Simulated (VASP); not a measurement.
# SnSe: Mössbauer parameters, 5 variants

SnSe, Pnma (no. 62), 8 atoms in the cell. PBE, Moessbauer parameters; PAW potentials Sn_d, Se (PBE set).

| Cell | Quadrupole splitting of Sn (mm/s) | Time (s) |
|---|---|---|
| strain = -0.02 | 0.901 | 48 |
| strain = -0.01 | 0.941 | 44 |
| as given | 0.982 | 56 |
| strain = 0.01 | 1.023 | 47 |
| strain = 0.02 | 1.066 | 41 |

Limits: The strain is along z alone, with the lattice in the plane and the fractional coordinates held.

## Input of the first row

INCAR:
```
SYSTEM = SnSe
GGA = PE
PREC = Accurate
ENCUT = 400
EDIFF = 1E-7
LREAL = .False.
LASPH = .True.
ALGO = Normal
NELM = 120
LWAVE = .False.
LCHARG = .False.
ISMEAR = 0
SIGMA = 0.02
KPAR = 4
LEFG = .True.
QUAD_EFG = -132 0
```

KPOINTS:
```
k-points
0
Gamma
  2 6 6
```

POSCAR:
```
SnSe
1.0
   11.4200000000      0.0000000000      0.0000000000
    0.0000000000      4.1900000000      0.0000000000
    0.0000000000      0.0000000000      4.3708000000
Sn Se
4 4
Direct
    0.8770000000      0.7500000000      0.9090000000
    0.6230000000      0.2500000000      0.4090000000
    0.3770000000      0.7500000000      0.5910000000
    0.1230000000      0.2500000000      0.0910000000
    0.6430000000      0.7500000000      0.9840000000
    0.8570000000      0.2500000000      0.4840000000
    0.1430000000      0.7500000000      0.5160000000
    0.3570000000      0.2500000000      0.0160000000
```

Commands:
```
cat potpaw_PBE.64/Sn_d/POTCAR potpaw_PBE.64/Se/POTCAR > POTCAR
mpirun -np 4 vasp_std > vasp.out
```

VASP 6.6.1 took 48 s on 4 cores (Intel Xeon 6975P-C (Granite Rapids)), a shared host.
